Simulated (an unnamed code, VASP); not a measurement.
**Al in VASP and in the unnamed code**

The input INCAR:

```
  PREC = Accurate
  ENCUT = 600
  EDIFF = 1E-6
  ISMEAR = -1
  SIGMA = 0.08
  LREAL = False
  LASPH = True
  NELM = 80
  ALGO = Normal
  ISIF = 3
  LWAVE = False
  LCHARG = False
  GGA = PE
  IBRION = 2
  NSW = 60
  EDIFFG = -0.005
```

Contents of KPOINTS:

```
regular mesh
0
Gamma
  16 16 15
```

POSCAR

```
Al
1.0
    2.7615049113      0.0000000000      0.0000000000
   -1.3807524557      2.3915334059      0.0000000000
    0.0000000000      0.0000000000      2.5958146166
Al
1
Direct
    0.0000000000      0.0000000000      0.0000000000
```

Input for the unnamed code:

```yaml
crystal:
  lattice:
    - [2.7615049113, 0.0, 0.0]
    - [-1.3807524557, 2.3915334059, 0.0]
    - [0.0, 0.0, 2.5958146166]
  atoms:
    - { symbol: Al, position: [0.0, 0.0, 0.0] }
kpoints:
  mp_grid: { grid: [16, 16, 15] }
scf:
  occupations: { method: fermi_dirac, width: 0.08 }
hamiltonian:
  xc: pbe
  pseudopotentials: { kind: paw }
output:
  forces: true
  stress: true
  write_density: true
  write_potential: true
  elf: true
  volumetric_format: npy
relax:
  f_tol: 0.005
  max_steps: 40
  cell: {}
```

Alike in both runs: task relaxation of cell and atoms; functional PBE; k mesh 16 × 16 × 15; occupations fermi-dirac, width 0.08 eV; no spin polarisation.

|  | VASP | unnamed code |
| --- | --- | --- |
| version | VASP 6.6.1 | unnamed code |
| potentials or method | VASP PAW PBE potentials, release 64 (Al) | PAW with the unnamed code's default frozen-core files, scalar-relativistic |
| plane-wave cutoff (eV) | 600 | 420 |
| valence electrons in the cell | 3 | 3 |

|  | VASP | unnamed code | unnamed code less VASP |
| --- | --- | --- | --- |
| relaxed volume (Å³/atom) | 18.77 | 18.78 | +0.004 |
| relaxed cell length with the largest relative difference (Å) | 2.804 | 2.804 | +0.0003 |
| energy change over the relaxation (meV/atom) | -61 | -62 | -0.2 |

Time and hardware:

|  | VASP | unnamed code |
| --- | --- | --- |
| wall time | not given | 13 s |
| run on | 1 core | 1 thread |
| processor | Intel Xeon 6975P-C (Granite Rapids) | Arm Neoverse V1 |
| launch command | `mpirun -np 1 vasp_std > vasp.out` | `dft run input.yaml --threads 1 --pin off --max-ram 2048MiB --backend cpu --events-out ev --progress --plain --runs-dir out` |

Each run was timed once on a host shared with other jobs, which can slow it. The unnamed code's time covers its whole relaxation, of 8 steps. The unnamed code was a development build.
